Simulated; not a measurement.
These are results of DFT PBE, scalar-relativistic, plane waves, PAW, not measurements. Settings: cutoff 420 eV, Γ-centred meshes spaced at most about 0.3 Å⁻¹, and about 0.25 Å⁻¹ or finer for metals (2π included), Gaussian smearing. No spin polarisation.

These are static total energies at zero pressure.

**Question.** Order these relaxed structures of SrB by energy, lowest first, with the energy over the lowest of them.
1.

```cif
data_structure
_symmetry_space_group_name_H-M 'Cmcm'
_symmetry_Int_Tables_number 63
_cell_length_a 3.9544
_cell_length_b 14.8653
_cell_length_c 3.2535
_cell_angle_alpha 90.000
_cell_angle_beta 90.000
_cell_angle_gamma 90.000
_cell_volume 191.25
loop_
_atom_site_label
_atom_site_type_symbol
_atom_site_symmetry_multiplicity
_atom_site_Wyckoff_symbol
_atom_site_fract_x
_atom_site_fract_y
_atom_site_fract_z
_atom_site_occupancy
Sr1 Sr 4 c 0.50000 0.37531 0.75000 1
B1 B 4 c 0.50000 0.01029 0.75000 1
```

2.

```cif
data_structure
_symmetry_space_group_name_H-M 'Pm-3m'
_symmetry_Int_Tables_number 221
_cell_length_a 3.5009
_cell_length_b 3.5009
_cell_length_c 3.5009
_cell_angle_alpha 90.000
_cell_angle_beta 90.000
_cell_angle_gamma 90.000
_cell_volume 42.91
loop_
_atom_site_label
_atom_site_type_symbol
_atom_site_symmetry_multiplicity
_atom_site_Wyckoff_symbol
_atom_site_fract_x
_atom_site_fract_y
_atom_site_fract_z
_atom_site_occupancy
Sr1 Sr 1 b 0.50000 0.50000 0.50000 1
B1 B 1 a 0.00000 0.00000 0.00000 1
```

**Answer.** 1 (0 meV/atom), 2 (951 meV/atom). Forms: cell 1 Cmcm; cell 2 caesium chloride type, Pm-3m. Counting B atoms around Sr (those within 1.25 times the shortest such distance or 1.15 times the sum of covalent radii; a plus sign parts nearer from farther groups): cell 1 has Sr 2+4; cell 2 has Sr 8. Cell 1 holds B–B chains (shortest 1.66 Å); in cell 2 the shortest B–B distance is 3.50 Å. Origin: cell 1, invented; cell 2, invented, then shaken at random and relaxed again.

Cells relaxed within their symmetry can be saddle points. Some types were kept out of the candidates beforehand, so the set may lack a known form.
